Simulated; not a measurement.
Method: DFT PBE, scalar-relativistic, plane waves, PAW. Settings: cutoff 420 eV, Γ-centred meshes spaced at most about 0.3 Å⁻¹, and about 0.25 Å⁻¹ or finer for metals (2π included), Gaussian smearing. No spin polarisation.

All energies are static (0 K, no zero-point motion).

Compare these two cells of Be3Cd2O3, each relaxed at this level.

A.

```
CELL_PARAMETERS angstrom
2.75153 0.00000 0.00000
-1.37576 2.38289 0.00000
0.00000 0.00000 17.35753
ATOMIC_POSITIONS crystal
Be 0.00000 0.00000 0.34042
Be 0.33333 0.66667 0.18625
Be 0.00000 0.00000 0.03172
Cd 0.00000 0.00000 0.59647
Cd 0.66667 0.33333 0.78363
O 0.00000 0.00000 0.18620
O 0.33333 0.66667 0.03040
O 0.33333 0.66667 0.34180
```

B.

```
CELL_PARAMETERS angstrom
4.69283 0.00000 0.00000
-2.34642 4.06411 0.00000
0.00000 0.00000 7.50587
ATOMIC_POSITIONS crystal
Be 0.33302 0.00000 0.00000
Be 0.00000 0.33302 0.00000
Be 0.66698 0.66698 0.00000
Cd 0.66667 0.33333 0.50000
Cd 0.33333 0.66667 0.50000
O 0.33359 0.33359 0.00000
O 0.66641 0.00000 0.00000
O 0.00000 0.66641 0.00000
```

Problem. Which would you expect to be lower, and how large is the difference?

Solution. A is lower, by 69 meV/atom. A has space group P3m1 (No. 156), 14.2 Å³/atom and no gap on its mesh; B has space group P-62m (No. 189), 17.9 Å³/atom and no gap. Counting O atoms around Be and Cd (those within 1.25 times the shortest such distance or 1.15 times the sum of covalent radii; a plus sign parts nearer from farther groups; the shortest distance is added where it is long for a bond; a slash parts the counts of unlike sites), A has Be 3, Cd 3+3 from 4.6 Å/3+3 from 4.7 Å and B has Be 3, Cd 6+6 from 4.1 Å. Both come from invented guesses.

No dispersion correction is applied, so the spacing and binding between layers, chains or molecules are poorly described (P3m1, P-62m), and this can change margins and order among such cells. Cells relaxed within their symmetry can be saddle points.
